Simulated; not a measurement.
# AlGaO3: the cell at several levels of theory, part 3 of 3

The system is AlGaO3 in the corundum host structure, a generated structure that needn't be the ground state.

Plane waves. Earlier steps stand in the parts before.

## (4) Relaxation with PBEsol

Start: the result of step 2.

input.yaml

```yaml
crystal:
  lattice:
    - [2.4685125475, 1.4251963838, 4.4545377985]
    - [-2.4685125475, 1.4251963838, 4.4545377985]
    - [0.0, -2.8503927676, 4.4545377985]
  atoms:
    - { symbol: Al, position: [0.3967709434, 0.3967709434, 0.3967709434] }
    - { symbol: Al, position: [0.6032290566, 0.6032290566, 0.6032290566] }
    - { symbol: Ga, position: [0.8953057258, 0.8953057258, 0.8953057258] }
    - { symbol: Ga, position: [0.1046942742, 0.1046942742, 0.1046942742] }
    - { symbol: O, position: [0.2067253101, 0.7932746899, 0.5] }
    - { symbol: O, position: [0.6826501588, 0.0, 0.3173498412] }
    - { symbol: O, position: [0.7932746899, 0.5, 0.2067253101] }
    - { symbol: O, position: [0.5, 0.2067253101, 0.7932746899] }
    - { symbol: O, position: [0.0, 0.3173498412, 0.6826501588] }
    - { symbol: O, position: [0.3173498412, 0.6826501588, 0.0] }
kpoints:
  mp_grid: { grid: [6, 6, 6] }
hamiltonian:
  xc: pbesol
scf:
  occupations: { method: fermi_dirac, width: 0.02 }
relax:
  f_tol: 0.005
  cell: {}
```

On the command line:

```
> dft run input.yaml --threads 2 --pin off --max-ram 29491MiB --backend cpu --events-out ev --progress --plain --runs-dir out
```

What it wrote:

```text
[... 5 set-up lines as earlier in the session ...]
Functional definition: PBEsol
  exchange = pbesol_x
  correlation = pbesol_c
Crystal: 10 atoms, lattice volume = 94.029 Å³
Basis set: ecut = 420 eV, 1839 PW (Γ), exchange–correlation on 72×72×72 points (8 copies of the dense FFT grid, shifted against one another)
Bands: 44, of which v1, the nominal top of the filled ones, is band 34 counted from 1 (33 counted from 0)
[... 2 set-up lines as earlier in the session ...]
k-points: 32 of 216 (time reversal used)
[... 4 set-up lines as earlier in the session ...]
PAW frozen core: Al, regenerated for the run's functional, and the local potential with it (the file was generated under x = pbe(κ = 0.804, μ = 0.2195149727645171), c = pbe(β = 0.06672455060314922))
PAW frozen core: Ga, regenerated for the run's functional, and the local potential with it (the file was generated under x = pbe(κ = 0.804, μ = 0.2195149727645171), c = pbe(β = 0.06672455060314922))
PAW frozen core: O, regenerated for the run's functional, and the local potential with it (the file was generated under x = pbe(κ = 0.804, μ = 0.2195149727645171), c = pbe(β = 0.06672455060314922))
[... 5 set-up lines as earlier in the session ...]
Functional: x = pbesol(κ = 0.804, μ = 0.12345679012345678), c = pbesol(β = 0.046)
SCF iter   1: F=—  HF=-11910.195412 eV  |F-HF|=—  |Δ(HF+E_count)|=         —  Δρ=1.66e-2  dr2=2.00e-1  ethr=1.77e-3  ⟨swp⟩=6.8  Hψ=6015  notcnv=0  defer=8
preconditioner: auto → Resta (q_TF=auto, 2.585 Å⁻¹)  ε∞=4.2  [insulator: Δε(μ)=3.578 eV  Ē_g=17.669 eV  σ=0.020 eV  W_gap=1.00  n_scr=26 (ndim 8)  ℏωp=31.6 eV  f_vac=0.004  D(μ)=0.00/eV (n_scr^D=0)  ε∞_Penn≈4.2]
SCF iter   2: F=—  HF=-11910.137376 eV  |F-HF|=—  |Δ(HF+E_count)|=   5.80e-2  Δρ=2.10e-3  dr2=1.98e-3  ethr=2.93e-4  ⟨swp⟩=2.1  Hψ=2348  notcnv=0  defer=122
SCF iter   3: F=—  HF=-11910.137752 eV  |F-HF|=—  |Δ(HF+E_count)|=   3.76e-4  Δρ=1.13e-3  dr2=6.19e-4  ethr=2.92e-6  ⟨swp⟩=2.0  Hψ=1890  notcnv=0  defer=122
SCF iter   4: F=—  HF=-11910.137893 eV  |F-HF|=—  |Δ(HF+E_count)|=   1.41e-4  Δρ=3.82e-4  dr2=9.33e-5  ethr=9.11e-7  ⟨swp⟩=3.0  Hψ=2423  notcnv=0  defer=122
SCF iter   5: F=—  HF=-11910.137838 eV  |F-HF|=—  |Δ(HF+E_count)|=   5.51e-5  Δρ=8.91e-5  dr2=7.26e-6  ethr=1.37e-7  ⟨swp⟩=3.0  Hψ=2680  notcnv=0  defer=122
SCF iter   6: F=—  HF=-11910.137840 eV  |F-HF|=—  |Δ(HF+E_count)|=   2.53e-6  Δρ=4.92e-5  dr2=1.48e-6  ethr=1.07e-8  ⟨swp⟩=2.0  Hψ=2374  notcnv=0  defer=122
SCF iter   7: F=-11910.137840 eV  HF=-11910.137840 eV  |F-HF|=2.43e-8  |Δ(HF+E_count)|=   3.26e-7  Δρ=8.89e-6  dr2=5.86e-8  ethr=1.47e-10  ⟨swp⟩=3.0  Hψ=5431  notcnv=0
SCF 1 converged in 7 iterations: F = -11910.137840 eV  dr2 = 5.86e-8
relax step   1: F+E_penalty+E_count = -11910.13783973 eV  Δ(F+E_penalty+E_count) = +0.000e0 eV  max|allowed force component| = 1.451e-1 eV/Å  Δτ_max = 0.0000 Å  P = -6.372 GPa  Ω = 94.029 Å³  (7 SCF iters, dr2 threshold 1.00e-7 eV, accepted)
Crystal: 10 atoms, lattice volume = 92.591 Å³
Basis set: ecut = 420 eV, 1803 PW (Γ), exchange–correlation on 72×72×72 points (8 copies of the dense FFT grid, shifted against one another)
[... 2 set-up lines as earlier in the session ...]
iter 1 solved again at ethr=9.53e-6 eV; its pass at ethr=3.10e-3 eV (dr2=6.48e-3 eV) is discarded
SCF iter   1: F=—  HF=-11910.191381 eV  |F-HF|=—  |Δ(HF+E_count)|=         —  Δρ=3.03e-3  dr2=6.62e-3  ethr=9.53e-6  ⟨swp⟩=3.2  Hψ=5758  notcnv=0
preconditioner: auto → Resta (q_TF=auto, 2.591 Å⁻¹)  ε∞=4.2  [insulator: Δε(μ)=3.887 eV  Ē_g=17.896 eV  σ=0.020 eV  W_gap=1.00  n_scr=26 (ndim 8)  ℏωp=31.8 eV  f_vac=0.002  D(μ)=0.00/eV (n_scr^D=0)  ε∞_Penn≈4.2]
SCF iter   2: F=—  HF=-11910.189405 eV  |F-HF|=—  |Δ(HF+E_count)|=   1.98e-3  Δρ=8.24e-4  dr2=5.64e-4  ethr=9.53e-6  ⟨swp⟩=3.0  Hψ=2815  notcnv=0
SCF iter   3: F=—  HF=-11910.189309 eV  |F-HF|=—  |Δ(HF+E_count)|=   9.65e-5  Δρ=4.21e-4  dr2=1.77e-4  ethr=8.29e-7  ⟨swp⟩=1.0  Hψ=1408  notcnv=0
SCF iter   4: F=—  HF=-11910.189288 eV  |F-HF|=—  |Δ(HF+E_count)|=   2.01e-5  Δρ=9.64e-5  dr2=6.91e-6  ethr=2.60e-7  ⟨swp⟩=2.7  Hψ=2622  notcnv=0
SCF iter   5: F=—  HF=-11910.189290 eV  |F-HF|=—  |Δ(HF+E_count)|=   1.86e-6  Δρ=4.26e-5  dr2=1.48e-6  ethr=1.47e-9  ⟨swp⟩=4.2  Hψ=4796  notcnv=0
SCF iter   6: F=-11910.189289 eV  HF=-11910.189289 eV  |F-HF|=2.46e-8  |Δ(HF+E_count)|=   9.09e-7  Δρ=9.30e-6  dr2=7.12e-8  ethr=1.47e-9  ⟨swp⟩=4.0  Hψ=4621  notcnv=0
SCF 2 converged in 6 iterations: F = -11910.189289 eV  dr2 = 7.12e-8
relax step   2: F+E_penalty+E_count = -11910.18928947 eV  Δ(F+E_penalty+E_count) = -5.145e-2 eV  max|allowed force component| = 4.342e-2 eV/Å  Δτ_max = 0.0067 Å  P = -2.977 GPa  Ω = 92.591 Å³  energy of the carried Pulay correction = +8.039e-3 eV  (6 SCF iters, dr2 threshold 1.00e-6 eV, accepted)
Crystal: 10 atoms, lattice volume = 91.394 Å³
iter 1 solved again at ethr=7.37e-6 eV; its pass at ethr=3.10e-3 eV (dr2=5.01e-3 eV) is discarded
SCF iter   1: F=—  HF=-11910.208768 eV  |F-HF|=—  |Δ(HF+E_count)|=         —  Δρ=2.59e-3  dr2=4.63e-3  ethr=7.37e-6  ⟨swp⟩=2.8  Hψ=5710  notcnv=0
preconditioner: auto → Resta (q_TF=auto, 2.597 Å⁻¹)  ε∞=4.2  [insulator: Δε(μ)=4.040 eV  Ē_g=18.029 eV  σ=0.020 eV  W_gap=1.00  n_scr=26 (ndim 8)  ℏωp=32.0 eV  f_vac=0.002  D(μ)=0.00/eV (n_scr^D=0)  ε∞_Penn≈4.2]
SCF iter   2: F=—  HF=-11910.207354 eV  |F-HF|=—  |Δ(HF+E_count)|=   1.41e-3  Δρ=6.84e-4  dr2=3.33e-4  ethr=6.81e-6  ⟨swp⟩=3.0  Hψ=2797  notcnv=0
SCF iter   3: F=—  HF=-11910.207298 eV  |F-HF|=—  |Δ(HF+E_count)|=   5.63e-5  Δρ=3.44e-4  dr2=9.91e-5  ethr=4.89e-7  ⟨swp⟩=1.0  Hψ=1408  notcnv=0
SCF iter   4: F=—  HF=-11910.207293 eV  |F-HF|=—  |Δ(HF+E_count)|=   4.72e-6  Δρ=8.73e-5  dr2=5.29e-6  ethr=1.46e-7  ⟨swp⟩=3.0  Hψ=2787  notcnv=0
SCF iter   5: F=—  HF=-11910.207294 eV  |F-HF|=—  |Δ(HF+E_count)|=   6.68e-7  Δρ=3.34e-5  dr2=1.03e-6  ethr=1.47e-9  ⟨swp⟩=4.1  Hψ=4783  notcnv=0
SCF iter   6: F=-11910.207293 eV  HF=-11910.207293 eV  |F-HF|=1.24e-9  |Δ(HF+E_count)|=   3.69e-7  Δρ=8.61e-6  dr2=8.05e-8  ethr=1.47e-9  ⟨swp⟩=4.0  Hψ=4569  notcnv=0
SCF 3 converged in 6 iterations: F = -11910.207293 eV  dr2 = 8.05e-8
relax step   3: F+E_penalty+E_count = -11910.20729329 eV  Δ(F+E_penalty+E_count) = -1.800e-2 eV  max|allowed force component| = 3.787e-2 eV/Å  Δτ_max = 0.0022 Å  P = +0.088 GPa  Ω = 91.394 Å³  energy of the carried Pulay correction = +1.482e-2 eV  (6 SCF iters, dr2 threshold 1.00e-6 eV, accepted)
Crystal: 10 atoms, lattice volume = 91.417 Å³
iter 1 solved again at ethr=3.65e-8 eV; its pass at ethr=3.10e-3 eV (dr2=2.48e-5 eV) is discarded
SCF iter   1: F=—  HF=-11910.207298 eV  |F-HF|=—  |Δ(HF+E_count)|=         —  Δρ=2.51e-4  dr2=2.63e-5  ethr=3.65e-8  ⟨swp⟩=2.1  Hψ=5314  notcnv=0
preconditioner: auto → Resta (q_TF=auto, 2.597 Å⁻¹)  ε∞=4.2  [insulator: Δε(μ)=4.022 eV  Ē_g=18.006 eV  σ=0.020 eV  W_gap=1.00  n_scr=26 (ndim 8)  ℏωp=32.0 eV  f_vac=0.002  D(μ)=0.00/eV (n_scr^D=0)  ε∞_Penn≈4.2]
SCF iter   2: F=—  HF=-11910.207287 eV  |F-HF|=—  |Δ(HF+E_count)|=   1.03e-5  Δρ=1.16e-4  dr2=5.51e-6  ethr=3.65e-8  ⟨swp⟩=2.6  Hψ=2468  notcnv=0
SCF iter   3: F=—  HF=-11910.207286 eV  |F-HF|=—  |Δ(HF+E_count)|=   1.52e-6  Δρ=2.65e-5  dr2=4.62e-7  ethr=8.11e-9  ⟨swp⟩=2.8  Hψ=2604  notcnv=0
SCF iter   4: F=-11910.207286 eV  HF=-11910.207286 eV  |F-HF|=2.46e-9  |Δ(HF+E_count)|=   1.82e-8  Δρ=7.21e-6  dr2=4.18e-8  ethr=1.32e-10  ⟨swp⟩=4.1  Hψ=4709  notcnv=0
SCF 4 converged in 4 iterations: F = -11910.207286 eV  dr2 = 4.18e-8
relax step   4: F+E_penalty+E_count = -11910.20728577 eV  Δ(F+E_penalty+E_count) = +7.526e-6 eV  max|allowed force component| = 2.059e-2 eV/Å  Δτ_max = 0.0012 Å  P = +0.011 GPa  Ω = 91.417 Å³  energy of the carried Pulay correction = +1.469e-2 eV  (4 SCF iters, dr2 threshold 8.97e-8 eV, accepted)
Crystal: 10 atoms, lattice volume = 91.430 Å³
iter 1 solved again at ethr=1.02e-7 eV; its pass at ethr=3.10e-3 eV (dr2=6.92e-5 eV) is discarded
SCF iter   1: F=—  HF=-11910.207259 eV  |F-HF|=—  |Δ(HF+E_count)|=         —  Δρ=4.29e-4  dr2=7.08e-5  ethr=1.02e-7  ⟨swp⟩=2.8  Hψ=4963  notcnv=0
preconditioner: auto → Resta (q_TF=auto, 2.597 Å⁻¹)  ε∞=4.2  [insulator: Δε(μ)=4.024 eV  Ē_g=18.009 eV  σ=0.020 eV  W_gap=1.00  n_scr=26 (ndim 8)  ℏωp=32.0 eV  f_vac=0.003  D(μ)=0.00/eV (n_scr^D=0)  ε∞_Penn≈4.2]
SCF iter   2: F=—  HF=-11910.207236 eV  |F-HF|=—  |Δ(HF+E_count)|=   2.28e-5  Δρ=1.97e-4  dr2=1.42e-5  ethr=1.02e-7  ⟨swp⟩=2.1  Hψ=1726  notcnv=0
SCF iter   3: F=—  HF=-11910.207230 eV  |F-HF|=—  |Δ(HF+E_count)|=   5.85e-6  Δρ=4.24e-5  dr2=1.11e-6  ethr=2.09e-8  ⟨swp⟩=2.3  Hψ=2430  notcnv=0
SCF iter   4: F=—  HF=-11910.207231 eV  |F-HF|=—  |Δ(HF+E_count)|=   8.01e-8  Δρ=9.88e-6  dr2=7.68e-8  ethr=1.63e-9  ⟨swp⟩=2.6  Hψ=2439  notcnv=0
SCF iter   5: F=-11910.207231 eV  HF=-11910.207231 eV  |F-HF|=3.20e-10  |Δ(HF+E_count)|=   1.24e-7  Δρ=2.87e-6  dr2=6.09e-9  ethr=3.90e-11  ⟨swp⟩=4.0  Hψ=4647  notcnv=0
SCF 5 converged in 5 iterations: F = -11910.207231 eV  dr2 = 6.09e-9
relax step   5: F+E_penalty+E_count = -11910.20723064 eV  Δ(F+E_penalty+E_count) = +5.513e-5 eV  max|allowed force component| = 1.372e-2 eV/Å  Δτ_max = 0.0018 Å  P = -0.016 GPa  Ω = 91.430 Å³  energy of the carried Pulay correction = +1.462e-2 eV  (5 SCF iters, dr2 threshold 2.65e-8 eV, accepted)
Crystal: 10 atoms, lattice volume = 91.425 Å³
iter 1 solved again at ethr=1.66e-8 eV; its pass at ethr=3.10e-3 eV (dr2=1.13e-5 eV) is discarded
SCF iter   1: F=—  HF=-11910.207288 eV  |F-HF|=—  |Δ(HF+E_count)|=         —  Δρ=1.63e-4  dr2=1.15e-5  ethr=1.66e-8  ⟨swp⟩=2.0  Hψ=4411  notcnv=0
preconditioner: auto → Resta (q_TF=auto, 2.597 Å⁻¹)  ε∞=4.2  [insulator: Δε(μ)=4.022 eV  Ē_g=18.008 eV  σ=0.020 eV  W_gap=1.00  n_scr=26 (ndim 8)  ℏωp=32.0 eV  f_vac=0.002  D(μ)=0.00/eV (n_scr^D=0)  ε∞_Penn≈4.2]
SCF iter   2: F=—  HF=-11910.207282 eV  |F-HF|=—  |Δ(HF+E_count)|=   5.56e-6  Δρ=7.70e-5  dr2=2.50e-6  ethr=1.66e-8  ⟨swp⟩=2.2  Hψ=2123  notcnv=0
SCF iter   3: F=—  HF=-11910.207282 eV  |F-HF|=—  |Δ(HF+E_count)|=   6.35e-7  Δρ=1.71e-5  dr2=1.88e-7  ethr=3.68e-9  ⟨swp⟩=2.0  Hψ=2278  notcnv=0
SCF iter   4: F=—  HF=-11910.207282 eV  |F-HF|=—  |Δ(HF+E_count)|=   2.11e-8  Δρ=3.97e-6  dr2=1.18e-8  ethr=1.73e-11  ⟨swp⟩=3.0  Hψ=6008  notcnv=0
SCF iter   5: F=-11910.207282 eV  HF=-11910.207282 eV  |F-HF|=5.53e-10  |Δ(HF+E_count)|=   1.15e-8  Δρ=9.55e-7  dr2=7.70e-10  ethr=1.73e-11  ⟨swp⟩=4.0  Hψ=4262  notcnv=0
SCF 6 converged in 5 iterations: F = -11910.207282 eV  dr2 = 7.70e-10
relax step   6: F+E_penalty+E_count = -11910.20728164 eV  Δ(F+E_penalty+E_count) = -5.100e-5 eV  max|allowed force component| = 9.895e-4 eV/Å  Δτ_max = 0.0007 Å  P = -0.004 GPa  Ω = 91.425 Å³  energy of the carried Pulay correction = +1.465e-2 eV  (5 SCF iters, dr2 threshold 1.18e-8 eV, accepted)
[... 1 set-up line as earlier in the session ...]
iter 1 solved again at ethr=2.56e-8 eV; its pass at ethr=3.10e-3 eV (dr2=1.74e-5 eV) is discarded
SCF iter   1: F=—  HF=-11910.194257 eV  |F-HF|=—  |Δ(HF+E_count)|=         —  Δρ=2.72e-4  dr2=9.76e-6  ethr=2.56e-8  ⟨swp⟩=3.5  Hψ=10340  notcnv=0
preconditioner: auto → Resta (q_TF=auto, 2.597 Å⁻¹)  ε∞=4.2  [insulator: Δε(μ)=4.021 eV  Ē_g=18.008 eV  σ=0.020 eV  W_gap=1.00  n_scr=26 (ndim 8)  ℏωp=32.0 eV  f_vac=0.002  D(μ)=0.00/eV (n_scr^D=0)  ε∞_Penn≈4.2]
SCF iter   2: F=—  HF=-11910.194261 eV  |F-HF|=—  |Δ(HF+E_count)|=   4.01e-6  Δρ=1.34e-4  dr2=2.87e-6  ethr=1.43e-8  ⟨swp⟩=3.2  Hψ=2499  notcnv=0
SCF iter   3: F=—  HF=-11910.194261 eV  |F-HF|=—  |Δ(HF+E_count)|=   2.83e-7  Δρ=3.96e-5  dr2=1.90e-7  ethr=4.21e-9  ⟨swp⟩=2.4  Hψ=2346  notcnv=0
SCF iter   4: F=—  HF=-11910.194261 eV  |F-HF|=—  |Δ(HF+E_count)|=   1.62e-7  Δρ=4.26e-6  dr2=8.46e-9  ethr=2.80e-10  ⟨swp⟩=2.0  Hψ=2496  notcnv=0
SCF iter   5: F=—  HF=-11910.194261 eV  |F-HF|=—  |Δ(HF+E_count)|=   4.90e-9  Δρ=1.27e-6  dr2=6.62e-10  ethr=1.24e-11  ⟨swp⟩=2.9  Hψ=2786  notcnv=0
SCF iter   6: F=-11910.194261 eV  HF=-11910.194261 eV  |F-HF|=1.46e-11  |Δ(HF+E_count)|=   1.05e-9  Δρ=2.95e-7  dr2=2.87e-11  ethr=1.00e-12  ⟨swp⟩=4.6  Hψ=4833  notcnv=0
SCF 7 converged in 6 iterations: F = -11910.194261 eV  dr2 = 2.87e-11
relax step   7: F+E_penalty+E_count = -11910.19426138 eV  Δ(F+E_penalty+E_count) = +1.302e-2 eV  max|allowed force component| = 1.451e-3 eV/Å  Δτ_max = 0.0000 Å  P = -0.248 GPa  Ω = 91.425 Å³  stress off target by 2.50e-1 GPa  SCF on the basis re-selected at this cell (its energy is not comparable with the rows above)  (6 SCF iters)
basis re-selected at this cell: Δ(F+E_penalty+E_count) = +1.302e-2 eV, ΔP = -0.244 GPa vs the last step (what re-selecting the basis moved, of the pressure what is left beyond the Pulay correction that the steps carried, after the strain that the cell walked since its last selection, with what the two solves' SCF thresholds leave and, on support functions, any second-order correction that the steps lacked; it is no measure of the basis error at this ecutwfc). This SCF's stress stands 2.50e-1 GPa from its target on what of the cell is left free (relax.cell.stress_tol is 5.00e-2 GPa) and its largest allowed force component is 1.45e-3 eV/Å (relax.f_tol is 5.00e-3 eV/Å): not within both, so this SCF does not close the relaxation
Crystal: 10 atoms, lattice volume = 91.325 Å³
iter 1 solved again at ethr=5.11e-8 eV; its pass at ethr=3.10e-3 eV (dr2=3.47e-5 eV) is discarded
SCF iter   1: F=—  HF=-11910.194922 eV  |F-HF|=—  |Δ(HF+E_count)|=         —  Δρ=2.13e-4  dr2=3.20e-5  ethr=5.11e-8  ⟨swp⟩=2.1  Hψ=5153  notcnv=0
preconditioner: auto → Resta (q_TF=auto, 2.597 Å⁻¹)  ε∞=4.2  [insulator: Δε(μ)=4.034 eV  Ē_g=18.020 eV  σ=0.020 eV  W_gap=1.00  n_scr=26 (ndim 8)  ℏωp=32.0 eV  f_vac=0.002  D(μ)=0.00/eV (n_scr^D=0)  ε∞_Penn≈4.2]
SCF iter   2: F=—  HF=-11910.194910 eV  |F-HF|=—  |Δ(HF+E_count)|=   1.17e-5  Δρ=5.54e-5  dr2=2.31e-6  ethr=4.71e-8  ⟨swp⟩=3.0  Hψ=2494  notcnv=0
SCF iter   3: F=—  HF=-11910.194910 eV  |F-HF|=—  |Δ(HF+E_count)|=   3.32e-7  Δρ=2.89e-5  dr2=7.35e-7  ethr=3.40e-9  ⟨swp⟩=1.0  Hψ=1408  notcnv=0
SCF iter   4: F=-11910.194910 eV  HF=-11910.194910 eV  |F-HF|=1.75e-8  |Δ(HF+E_count)|=   1.91e-8  Δρ=7.41e-6  dr2=4.03e-8  ethr=2.30e-10  ⟨swp⟩=2.0  Hψ=5433  notcnv=0
SCF 8 converged in 4 iterations: F = -11910.194910 eV  dr2 = 4.03e-8
relax step   8: F+E_penalty+E_count = -11910.19490953 eV  Δ(F+E_penalty+E_count) = -6.482e-4 eV  max|allowed force component| = 1.108e-3 eV/Å  Δτ_max = 0.0001 Å  P = +0.008 GPa  Ω = 91.325 Å³  energy of the carried Pulay correction = +5.738e-4 eV  (4 SCF iters, dr2 threshold 1.57e-7 eV, accepted)
iter 1 solved again at ethr=1.74e-8 eV; its pass at ethr=3.10e-3 eV (dr2=1.18e-5 eV) is discarded
SCF iter   1: F=—  HF=-11910.194416 eV  |F-HF|=—  |Δ(HF+E_count)|=         —  Δρ=1.22e-5  dr2=4.99e-8  ethr=1.74e-8  ⟨swp⟩=3.7  Hψ=10420  notcnv=0
preconditioner: auto → Resta (q_TF=auto, 2.597 Å⁻¹)  ε∞=4.2  [insulator: Δε(μ)=4.033 eV  Ē_g=18.019 eV  σ=0.020 eV  W_gap=1.00  n_scr=26 (ndim 8)  ℏωp=32.0 eV  f_vac=0.002  D(μ)=0.00/eV (n_scr^D=0)  ε∞_Penn≈4.2]
SCF iter   2: F=—  HF=-11910.194416 eV  |F-HF|=—  |Δ(HF+E_count)|=   2.49e-8  Δρ=6.10e-6  dr2=1.68e-8  ethr=7.34e-11  ⟨swp⟩=2.4  Hψ=2478  notcnv=0
SCF iter   3: F=—  HF=-11910.194416 eV  |F-HF|=—  |Δ(HF+E_count)|=   1.08e-8  Δρ=2.50e-6  dr2=3.97e-9  ethr=2.47e-11  ⟨swp⟩=2.7  Hψ=2278  notcnv=0
SCF iter   4: F=—  HF=-11910.194416 eV  |F-HF|=—  |Δ(HF+E_count)|=  2.09e-10  Δρ=6.57e-7  dr2=3.42e-10  ethr=5.84e-12  ⟨swp⟩=2.3  Hψ=2423  notcnv=0
SCF iter   5: F=-11910.194416 eV  HF=-11910.194416 eV  |F-HF|=3.64e-11  |Δ(HF+E_count)|=  1.89e-10  Δρ=3.64e-7  dr2=9.18e-11  ethr=1.00e-12  ⟨swp⟩=4.0  Hψ=4540  notcnv=0
SCF 9 converged in 5 iterations: F = -11910.194416 eV  dr2 = 9.18e-11
relax step   9: F+E_penalty+E_count = -11910.19441605 eV  Δ(F+E_penalty+E_count) = +4.935e-4 eV  max|allowed force component| = 1.079e-3 eV/Å  Δτ_max = 0.0000 Å  P = +0.003 GPa  Ω = 91.325 Å³  stress off target by 1.81e-2 GPa  SCF on the basis re-selected at this cell (its energy is not comparable with the rows above)  (5 SCF iters)
basis re-selected at this cell: Δ(F+E_penalty+E_count) = +4.935e-4 eV, ΔP = -0.006 GPa vs the last step (what re-selecting the basis moved, of the pressure what is left beyond the Pulay correction that the steps carried, after the strain that the cell walked since its last selection, with what the two solves' SCF thresholds leave and, on support functions, any second-order correction that the steps lacked; it is no measure of the basis error at this ecutwfc). This SCF's stress stands 1.81e-2 GPa from its target on what of the cell is left free (relax.cell.stress_tol is 5.00e-2 GPa) and its largest allowed force component is 1.08e-3 eV/Å (relax.f_tol is 5.00e-3 eV/Å): within both
SCF converged after 5 iterations
Free energy (F): -11910.194416 eV
Harris-Foulkes:  -11910.194416 eV  (|F-HF|=3.64e-11)
Internal energy: -11910.194416 eV  (E = F + TS)
E sigma→0 (E₀):  -11910.194416 eV
Fermi energy:    10.403917 eV
--- Per-component energies (eV) ---
  E_band       = 16.919994
  E_kinetic    = 1348.123730
  E_local      = -5757.175538  (includes V_loc(G=0)·N_el)
  E_nonlocal   = 1178.038481
  E_hartree    = 2534.567563
  E_xc         = -655.596236
  E_vxc        = -740.234458  (∫ρ·V_xc dr)
  E_paw        = -5745.061922  (= ΣΔE_a)
  E_vpaw       = -1080.981465  (= ΣTr[D̂ρ^β])
  E_aug_tail   = 0.014587  (compensation charges beyond the density's cutoff)
  E_ewald      = -4815.081041
  E_core_change = 1.975961  (= ΣΔE_core)
  E_smearing   = -0.000000  (= −TS)
  E_closure    = 0.000000  (closes the sum)
  Σ components = -11910.194416   (vs F -11910.194416, Δ=0.00e0)
--- Forces (eV/Å), atoms counted from 1 ---
  atom   1  Al    -0.00000000     0.00000000     0.00107900
  atom   2  Al    -0.00000000    -0.00000000    -0.00107900
  atom   3  Ga     0.00000000    -0.00000000    -0.00076162
  atom   4  Ga     0.00000000     0.00000000     0.00076162
  atom   5  O      0.00069011    -0.00000000     0.00000000
  atom   6  O     -0.00001967    -0.00003407    -0.00000000
  atom   7  O     -0.00034506    -0.00059766     0.00000000
  atom   8  O     -0.00034506     0.00059766     0.00000000
  atom   9  O     -0.00001967     0.00003407    -0.00000000
  atom  10  O      0.00003934     0.00000000    -0.00000000
  max |Σ_I F_I| component: 1.74e-17 eV/Å
--- Stress (GPa, compression-positive) ---
       -0.005179      -0.000000      -0.000000
       -0.000000      -0.005179      -0.000000
       -0.000000      -0.000000       0.018119
  P = ⅓ Tr σ = 0.0026 GPa (0.026 kbar)
--- Relaxed structure (7 steps of the walk, 7 accepted, 2 SCFs on fresh bases) ---
  F+E_penalty+E_count = -11910.19441605 eV   max|allowed force component| = 1.079e-3 eV/Å   (the final SCF, on the basis selected at the relaxed cell)
  cell:  # Å, volume = 91.3248 Å³
    - [2.4454100170492596, 1.4118581316223977, 4.408537458759323]
    - [-2.4454100170492596, 1.4118581316223977, 4.408537458759323]
    - [9.573375483134763e-34, -2.8237162632447945, 4.408537458759323]
  atoms:
    - { symbol: Al, position: [0.3968524190834634, 0.3968524190834634, 0.3968524190834634] }
    - { symbol: Al, position: [0.6031475809165365, 0.6031475809165365, 0.6031475809165366] }
    - { symbol: Ga, position: [0.8954427607590049, 0.8954427607590049, 0.8954427607590049] }
    - { symbol: Ga, position: [0.10455723924099537, 0.10455723924099537, 0.10455723924099536] }
    - { symbol: O, position: [0.20622120436031366, 0.7937787956396865, 0.5000000000000001] }
    - { symbol: O, position: [0.6839903124413873, 0.0, 0.3160096875586128] }
    - { symbol: O, position: [0.7937787956396865, 0.5000000000000001, 0.20622120436031366] }
    - { symbol: O, position: [0.5, 0.20622120436031366, 0.7937787956396866] }
    - { symbol: O, position: [-5.551115123125783e-17, 0.3160096875586127, 0.6839903124413873] }
    - { symbol: O, position: [0.3160096875586128, 0.6839903124413873, -5.551115123125783e-17] }
```

Run time: 38 s. Hardware: 2 threads of AMD EPYC 7R13 (Zen 3), shared host; peak memory 0.57 GiB.

Step by step:

| step | energy change (meV/atom) | largest force (eV/Å) | pressure (GPa) | volume (Å³/atom) |
| --- | --- | --- | --- | --- |
| 1 | 0.0 | 0.1451 | -6.37 | 9.403 |
| 2 | -5.1 | 0.0434 | -2.98 | 9.259 |
| 3 | -6.9 | 0.0379 | 0.09 | 9.139 |
| 4 | -6.9 | 0.0206 | 0.01 | 9.142 |
| 5 | -6.9 | 0.0137 | -0.02 | 9.143 |
| 6 | -6.9 | 0.0010 | 0.00 | 9.142 |
| 7 | -5.6 | 0.0015 | -0.25 | 9.142 |
| 8 | -5.7 | 0.0011 | 0.01 | 9.132 |
| 9 | -5.7 | 0.0011 | 0.00 | 9.132 |

Step 7 solves the same cell on a plane-wave basis chosen anew, so the energy can jump there without a move.

The table lists every geometry solved, with passes on a fresh basis, whose energies don't compare exactly with the rows above.

|  | before | after | change |
| --- | --- | --- | --- |
| a (Å) | 4.937 | 4.891 | -0.94 % |
| c (Å) | 13.364 | 13.226 | -1.03 % |
| volume (Å³/atom) | 9.403 | 9.132 | -2.88 % |
| shortest distance (Å) | 1.888 | 1.873 | -0.76 % |
| space group | R32 | R32 | same |

## (5) Results

This closing draws on all 3 parts.

| level | a (Å) | c (Å) | volume (Å³/atom) | space group | SCF geometries |
| --- | --- | --- | --- | --- | --- |
| PBE | 4.937 | 13.364 | 9.403 | R32 | 11 |
| r2SCAN | 4.876 | 13.211 | 9.066 | R32 | 7 |
| PBEsol | 4.891 | 13.226 | 9.132 | R32 | 9 |

In words: From the start to the first minimum the volume moved by +7.1 %. r2SCAN gives the smallest cell and PBE the largest; they differ by 3.7 % in volume, a mean of 1.2 % in length.
